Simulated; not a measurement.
## PtS (zincblende structure)

The computed numbers are results of PBE, scalar-relativistic (collinear spin) in a plane-wave PAW code at 420 eV, Γ-centred 10×10×10 mesh, 0.05 eV Gaussian smearing; PAW files: the program's generated set soft_2.

```cif
data_structure
_symmetry_space_group_name_H-M 'P 1'
_symmetry_Int_Tables_number 1
_cell_length_a 3.8299
_cell_length_b 3.8299
_cell_length_c 3.8299
_cell_angle_alpha 60.000
_cell_angle_beta 60.000
_cell_angle_gamma 60.000
_cell_volume 39.72
loop_
_atom_site_label
_atom_site_type_symbol
_atom_site_fract_x
_atom_site_fract_y
_atom_site_fract_z
_atom_site_occupancy
Pt1 Pt 0.00000 0.00000 0.00000 1
S1 S 0.25000 0.25000 0.25000 1
```

The start was a prototype's sites filled with these elements, not a measured cell.

Magnetic state: non-magnetic, site spin moments none.

Path: Γ–X–U | K–Γ–L–W–X, with Γ = (0.000, 0.000, 0.000), X = (-0.500, -0.500, 0.000), U = (-0.375, -0.375, 0.250), K = (-0.375, 0.000, 0.375), L = (0.000, 0.000, 0.500), W = (-0.500, -0.250, 0.250) in reciprocal vectors of the calculation's cell.

Is it a metal or an insulator, and if it has a gap, where are the band edges on this path?

A metal: bands cross the Fermi level.

Levels between -5 and 3 eV from the Fermi level at the path's named points (both spins alike):
| point | below E_F (eV) | above E_F (eV) |
| --- | --- | --- |
| Γ | -3.14 -3.14 | 0.98 2.27 2.27 2.27 |
| X | -3.19 -2.60 -2.56 -1.44 -1.44 |  |
| U and K | -3.66 -2.92 -2.29 -1.27 -0.57 |  |
| L | -2.90 -2.90 -2.62 | 0.50 0.50 |
| W | -3.33 -3.05 -2.56 -1.67 -0.30 |  |

It ran for 22 s on 2 threads of Arm Neoverse V2, with other jobs on the host, peak memory 0.38 GiB.

Spin–orbit coupling, which matters for such heavy elements, is left out.
